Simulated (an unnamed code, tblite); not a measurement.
## A script for SiGe (GFN2-xTB)

These are simulated results from tblite 0.8.0, not measurements. The cell was built from a prototype and was relaxed with r2SCAN in plane waves (unnamed code). Not every such cell is a known phase. All runs are without spin polarisation.

Space group R-3m (No. 166), trigonal; a = 3.925 Å, c = 19.232 Å in the conventional setting, 21.39 Å³ an atom. Si has 3 Si at 2.39 Å and 1 Ge at 2.40 Å; Ge has 1 Si at 2.40 Å and 3 Ge at 2.42 Å.

tblite solves periodic systems at the zone centre alone, so the script builds a cluster of 3×3×1 conventional cells (108 atoms), which folds in a coarse mesh of k points.

run.py reads:

```python
import json
from ase import Atoms
from ase.build import make_supercell
from ase.units import Bohr, GPa, Hartree
from tblite.interface import Calculator

atoms = Atoms(['Si', 'Ge', 'Si', 'Ge'],
              cell=[[1.962718, 1.133176, 6.410598], [-1.962718, 1.133176, 6.410598], [0.0, -2.266352, 6.410598]],
              scaled_positions=[[0.186119, 0.186119, 0.186119], [0.688977, 0.688977, 0.688977], [0.813881, 0.813881, 0.813881], [0.311023, 0.311023, 0.311023]],
              pbc=True)
cluster = make_supercell(atoms, [[3, -3, 0], [0, 3, -3], [1, 1, 1]])
calc = Calculator('GFN2-xTB', cluster.numbers, cluster.positions / Bohr, lattice=cluster.cell[:] / Bohr, periodic=cluster.pbc)
calc.set('temperature', 0.02 / Hartree)
calc.set('max-iter', 150)
res = calc.singlepoint()
levels = res.get('orbital-energies') * Hartree
nv = round(res.get('orbital-occupations').sum() / 2)
cells = len(cluster) // len(atoms)
out = {'energy_per_cell': res.get('energy') * Hartree / cells, 'homo': levels[nv - 1], 'lumo': levels[nv],
       'stress': (-res.get('virial') * Hartree / cluster.get_volume() / GPa).tolist(), 'charges': res.get('charges')[:len(atoms)].tolist(), 'electrons': 2 * nv / cells}
json.dump(out, open('results.json', 'w'))
for key, value in out.items():
    print(key, value)
```

Command: `python run.py`.

What it printed:

```
------------------------------------------------------------
  cycle        total energy    energy error   density error
------------------------------------------------------------
      1     -190.7372065084  -1.9161835E+02   1.0176914E+00
      2     -129.6893854618   6.1047821E+01   5.2291879E-01
      3    -0.4655995654250E-01   1.2964283E+02   1.3874564E+00
      4     -193.9568317060  -1.9391027E+02   3.4225417E-01
      5     -197.9151186913  -3.9582870E+00   9.9148395E-02
      6     -197.7398259440   1.7529275E-01   1.1051102E-01
      7     -198.0732481888  -3.3342224E-01   3.2303386E-02
      8     -198.0724802656   7.6792312E-04   3.1287345E-02
      9     -198.0826210775  -1.0140812E-02   2.9550392E-02
     10     -198.0869964154  -4.3753379E-03   2.8753716E-02
     11     -198.0889509095  -1.9544940E-03   2.8102983E-02
     12     -198.0929372226  -3.9863132E-03   1.7333155E-02
     13     -198.0967878581  -3.8506355E-03   3.8499633E-03
     14     -198.0973959223  -6.0806415E-04   3.0231619E-03
     15     -198.0978654304  -4.6950808E-04   3.3271978E-03
     16     -198.0978358354   2.9594938E-05   3.2746373E-03
     17     -198.0979417654  -1.0592995E-04   2.9806614E-03
     18     -198.0979495501  -7.7847158E-06   2.1868758E-03
     19     -198.0979600418  -1.0491742E-05   1.1545298E-03
     20     -198.0979629606  -2.9187743E-06   2.7278833E-04
     21     -198.0979632831  -3.2246217E-07   1.1140391E-04
     22     -198.0979635548  -2.7174130E-07   1.0138475E-04
     23     -198.0979641124  -5.5762033E-07   6.4047094E-05
     24     -198.0979643476  -2.3517774E-07   3.5839195E-05
     25     -198.0979644127  -6.5145940E-08   2.1818254E-05
     26     -198.0979644533  -4.0588077E-08   1.5735276E-06
------------------------------------------------------------

energy_per_cell -199.64889560670542
homo -7.447118074941191
lumo -6.325351522613207
stress [[-1.2485925055287483, -1.2743772628327012e-05, -5.491235415966729e-08], [-1.2743772628638365e-05, -1.2486330314537961, -4.906420959171961e-06], [-5.491235423860795e-08, -4.906420959064838e-06, -3.3538144023199976]]
charges [0.08986652646210928, -0.08986561130291623, 0.08986652646357819, -0.08986561126824574]
electrons 16.0
```

The cycle table is in hartree for the whole cluster, and the lines after it are in eV (the energy for one cell). The printed stress is in GPa and positive in compression, and the pressure is its mean diagonal.

GFN2-xTB gives a gap of 1.12 eV. On the same cell, plane-wave PBE (unnamed code, 8×8×8 k points and the special points) gives a gap of 0.43 eV and r2SCAN a gap of 0.64 eV; on shared hosts these took about 8.5 and 21 core-seconds on the 4-atom cell. Semilocal gaps usually lie below measured ones. xTB was fitted to molecules, so gaps, charges and pressures of solids can be far off, and the gap also depends on the size of the cluster.

The same script was run on cells scaled at fixed shape and fractional coordinates:

```json
{"volume (Å³/atom)": "18.82", "energy (meV/atom)": "57.5", "pressure (GPa, positive in compression)": "11.35", "gap (eV)": "1.27"}
{"volume (Å³/atom)": "20.10", "energy (meV/atom)": "2.8", "pressure (GPa, positive in compression)": "3.08", "gap (eV)": "1.26"}
{"volume (Å³/atom)": "21.39", "energy (meV/atom)": "0.0", "pressure (GPa, positive in compression)": "-1.95", "gap (eV)": "1.12"}
{"volume (Å³/atom)": "22.67", "energy (meV/atom)": "29.8", "pressure (GPa, positive in compression)": "-5.11", "gap (eV)": "0.85"}
{"volume (Å³/atom)": "23.95", "energy (meV/atom)": "77.2", "pressure (GPa, positive in compression)": "-6.42", "gap (eV)": "0.45"}
```

A Birch-Murnaghan fit puts the minimum at 20.80 Å³/atom, 2.8 % below the given cell, with a bulk modulus of 79.8 GPa at fixed shape.

xTB was fitted mostly to molecules, and a small cluster samples few k points, so gaps, pressures and kinks along a curve can be far from a solid's.

Spin-orbit coupling is left out.
